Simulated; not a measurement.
# Settings compared: Cs$_{2}$MnS$_{2}$

Run with:

```bash
dft run input.yaml --threads 1 --pin off --max-ram 2560MiB --backend cpu --events-out ev --progress --plain --runs-dir out
```

Input:

```yaml
crystal:
  lattice:
    - [0.0, 0.0, 6.57705]
    - [7.467569, 0.0, 0.0]
    - [3.733785, 7.04691, -3.288525]
  atoms:
    - { symbol: Mn, position: [0.25, 0.0, 0.0] }
    - { symbol: Mn, position: [0.75, 0.0, 0.0] }
    - { symbol: S, position: [0.90209, 0.27841, 0.80418] }
    - { symbol: S, position: [0.09791, 0.72159, 0.19582] }
    - { symbol: S, position: [0.59791, 0.08259, 0.19582] }
    - { symbol: S, position: [0.40209, 0.91741, 0.80418] }
    - { symbol: Cs, position: [0.14886, 0.19093, 0.29772] }
    - { symbol: Cs, position: [0.85114, 0.80907, 0.70228] }
    - { symbol: Cs, position: [0.35114, 0.48865, 0.70228] }
    - { symbol: Cs, position: [0.64886, 0.51135, 0.29772] }
  symmetry: { tolerance: 0.0003 }
kpoints:
  mp_grid: { grid: [3, 3, 3], shift: [0, 0, 0] }
magnetization:
  spin_polarized: false
scf:
  occupations: { method: fermi_dirac }
hamiltonian:
  pseudopotentials: { kind: paw }
  xc: r2scan
basis:
  ecutwfc: 500
output:
  forces: true
  stress: true
  eigenvalues: true
```

Origin of the cell: a known structure type with other elements, at an estimated volume, so it need not be a known compound.

The smearing width isn't typed, so it takes its default of 0.1 eV.

Output of this run (shortened):

```
SCF iter   1: F=—  HF=-34179.823790 eV  Δρ=9.90e-3  dr2=1.04e-1  dr2_τ=7.08e-2
SCF iter   2: F=—  HF=-34180.078254 eV  Δρ=1.33e-2  dr2=1.85e-1  dr2_τ=6.70e-3
SCF iter   3: F=—  HF=-34180.097628 eV  Δρ=1.32e-2  dr2=1.57e-1  dr2_τ=6.61e-3
SCF iter   4: F=—  HF=-34180.093485 eV  Δρ=5.06e-3  dr2=1.94e-2  dr2_τ=1.63e-3
SCF iter   5: F=—  HF=-34180.108148 eV  Δρ=3.35e-3  dr2=7.64e-3  dr2_τ=8.13e-4
[… 4 lines left out …]
SCF iter  10: F=—  HF=-34180.118074 eV  Δρ=2.66e-4  dr2=1.57e-4  dr2_τ=3.35e-6
SCF iter  11: F=—  HF=-34180.118120 eV  Δρ=7.99e-5  dr2=4.08e-5  dr2_τ=3.24e-7
SCF iter  12: F=—  HF=-34180.118047 eV  Δρ=2.61e-5  dr2=1.48e-6  dr2_τ=9.32e-8
SCF iter  13: F=—  HF=-34180.118048 eV  Δρ=9.51e-6  dr2=1.56e-7  dr2_τ=1.02e-8
SCF iter  14: F=-34180.118048 eV  HF=-34180.118048 eV  Δρ=3.26e-6  dr2=1.15e-8  dr2_τ=8.43e-10
SCF 1 converged in 14 iterations: F = -34180.118048 eV  dr2 = 1.15e-8
SCF converged after 14 iterations
Free energy (F): -34180.118048 eV
Harris-Foulkes:  -34180.118048 eV  (|F-HF|=5.83e-9)
Internal energy: -34179.661747 eV  (E = F + TS)
E sigma→0 (E₀):  -34179.889897 eV
Entropy (-TS):   -0.456301 eV (-45.630 meV/atom)
Fermi energy:    6.308694 eV
--- Per-component energies (eV) ---
  E_band       = -979.554022
  E_kinetic    = 1597.338740
  E_local      = -8828.415633  (includes V_loc(G=0)·N_el)
  E_nonlocal   = 725.681928
  E_hartree    = 3720.832713
  E_xc         = -1230.725123
  E_vxc        = -1243.102116  (∫ρ·V_xc dr)
  E_paw        = -25437.030210  (= ΣΔE_a)
  E_vpaw       = -738.776008  (= ΣTr[D̂ρ^β])
  E_aug_tail   = -0.000006  (compensation charges beyond the density's cutoff)
  E_vtau       = 66.054479  (kinetic-family band-sum trace: ∫τ·v_τ [+ j·A + Jᵃ·Aᵃ] dr)
  E_ewald      = -4726.538520
  E_core_change = -0.805636  (= ΣΔE_core)
  E_smearing   = -0.456301  (= −TS)
  Σ components = -34180.118048   (vs F -34180.118048, Δ=0.00e0)
--- Forces (eV/Å), atoms counted from 1 ---
  atom   1  Mn     0.000000     0.000000     0.000000
[… 4 lines left out …]
  atom   6  S      1.501825     1.535980     0.000000
  atom   7  Cs    -0.085235    -0.073448     0.000000
  atom   8  Cs     0.085235     0.073448     0.000000
  atom   9  Cs    -0.085235     0.073448     0.000000
  atom  10  Cs     0.085235    -0.073448     0.000000
  max |Σ_I F_I| component: 2.36e-16 eV/Å
--- Stress (GPa, compression-positive) ---
       -4.188667      -0.000000       0.000000
       -0.000000      -4.385996       0.000000
        0.000000       0.000000      -6.393239
  P = ⅓ Tr σ = -4.9893 GPa (-49.893 kbar)
```

The same input was run again with these changes:

1. `magnetization` { spin_polarized: false } → { spin_polarized: true } (starts: random); typed moments: Mn1 -4, Mn2 1, S3 1, S4 -4, S5 0.5, S6 4, Cs7 -4, Cs8 -4, Cs9 4, Cs10 -2
2. `scf.mixing.algorithm` default → broyden; `scf.mixing.beta` default → 0.5; `scf.mixing.ndim` default → 8; `basis.ecutwfc` 500 → "44.1 Ry"
3. `magnetization` { spin_polarized: false } → { spin_polarized: true } (starts: flip); typed moments: none
4. `scf.n_extra_bands` default → 0; `scf.occupations` { method: fermi_dirac } → { method: fermi_dirac, width: 0.3 }; `scf.max_iter` default → 50

```json
{"run": "base", "end": "converged", "SCF iterations": "14", "P (GPa)": "-4.99", "max force component (eV/Å)": "1.536", "moment (μB)": "–", "ΔE(σ→0) (meV/atom)": "0"}
{"run": "1", "end": "converged", "SCF iterations": "16", "P (GPa)": "-1.91", "max force component (eV/Å)": "0.581", "moment (μB)": "0.00", "ΔE(σ→0) (meV/atom)": "-826.58"}
{"run": "2", "end": "converged", "SCF iterations": "12", "P (GPa)": "-4.99", "max force component (eV/Å)": "1.536", "moment (μB)": "–", "ΔE(σ→0) (meV/atom)": "-0.49"}
{"run": "3", "end": "converged", "SCF iterations": "13", "P (GPa)": "-1.51", "max force component (eV/Å)": "0.512", "moment (μB)": "10.00", "ΔE(σ→0) (meV/atom)": "-805.65"}
{"run": "4", "end": "input refused", "SCF iterations": "0", "P (GPa)": "–", "max force component (eV/Å)": "–", "moment (μB)": "–", "ΔE(σ→0) (meV/atom)": "–"}
```

Energies are compared only where functional, datasets, charge and starting cell are the same.

Caveats of the base run: no spin polarisation, so a magnetic state may lie lower; the k mesh is coarse if the cell is a metal.

Run 1: one start, so the magnetic state may not be the lowest; typed moments were cut to what the open shells hold.
Run 3: one start, so the magnetic state may not be the lowest; spin is on but no moment was typed.

Time of the base run: 27 s on 1 thread of Intel(R) Xeon(R) 6975P-C (Granite Rapids), on a shared host, peak memory 1.5 GiB, from the program's own first density.
